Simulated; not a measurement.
HfTiO₄ on the sites of the cubic fluorite structure (relaxed group R-3m) was relaxed with 3 functionals in a plane-wave code, cell and atoms free, the symmetry of the start kept (meshes: PBE 8×8×8, r2SCAN 8×8×8, PBEsol 8×8×8). The structure was generated, not taken from experiment, and needn't be the ground state; spin polarisation is off.

The PBE result:
```cif
data_structure
_symmetry_space_group_name_H-M 'R-3m:H'
_symmetry_Int_Tables_number 166
_cell_length_a 3.5373
_cell_length_b 3.5373
_cell_length_c 16.9967
_cell_angle_alpha 90.000
_cell_angle_beta 90.000
_cell_angle_gamma 120.000
_cell_volume 184.17
loop_
_atom_site_label
_atom_site_type_symbol
_atom_site_symmetry_multiplicity
_atom_site_Wyckoff_symbol
_atom_site_fract_x
_atom_site_fract_y
_atom_site_fract_z
_atom_site_occupancy
Hf1 Hf 3 a 0.00000 0.00000 0.00000 1
O1 O 6 c 0.00000 0.00000 0.12929 1
O2 O 6 c 0.33333 0.66667 0.04480 1
Ti1 Ti 3 b 0.33333 0.66667 0.16667 1
```

It is trigonal, R-3m (No. 166); a = 3.537 Å, c = 16.997 Å in the conventional setting, 10.23 Å³ an atom. Hf is surrounded by 8 O at 2.18–2.20 Å; O is surrounded by 3 Ti at 2.14 Å and 1 Hf at 2.20 Å; O is surrounded by 1 Ti at 2.07 Å and 3 Hf at 2.18 Å; Ti is surrounded by 8 O at 2.07–2.14 Å.

Problem. Order the functionals by the relaxed volume, smallest first.
A. PBEsol
B. r2SCAN
C. PBE

Solution. A (9.90 Å³/atom), B (10.00 Å³/atom), C (10.23 Å³/atom).

Problem. What lattice does PBEsol give?

Solution. a = 3.499 Å, c = 16.808 Å; the volume differs by -3.2 % from PBE's. Hf has 8 O at 2.16–2.18 Å; O has 3 Ti at 2.11 Å and 1 Hf at 2.18 Å; O has 1 Ti at 2.05 Å and 3 Hf at 2.16 Å (further sites aren't listed).

Problem. What lattice does r2SCAN give?

Solution. a = 3.509 Å, c = 16.876 Å; the volume differs by -2.3 % from PBE's. Around Hf lie 8 O at 2.16–2.18 Å; around O lie 3 Ti at 2.12 Å and 1 Hf at 2.18 Å; around O lie 1 Ti at 2.06 Å and 3 Hf at 2.16 Å (further sites aren't listed).

Problem. Held at the r2SCAN cell, what mean stress does PBE find, and does its sign point to its own minimum?

Solution. Yes. PBE +5.96 GPa, and its relaxed volume is +2.3 % from r2SCAN's. Compression counts positive, so a positive stress asks for a larger cell.

Wall time of the runs with 6 atoms in the input: PBE band structure, 4.6 s; PBEsol relaxation, 21 s; PBE relaxation, 27 s; r2SCAN relaxation, 35 s. They ran on 2 threads of AMD EPYC 7R13 (Zen 3). Launch command: `dft run input.yaml --threads 2 --pin off --max-ram 29491MiB --backend cpu --events-out ev --progress --plain --runs-dir out`. The times give a sense of scale, and aren't a controlled comparison. The hosts were shared, so the times are rough. The program was a development build.
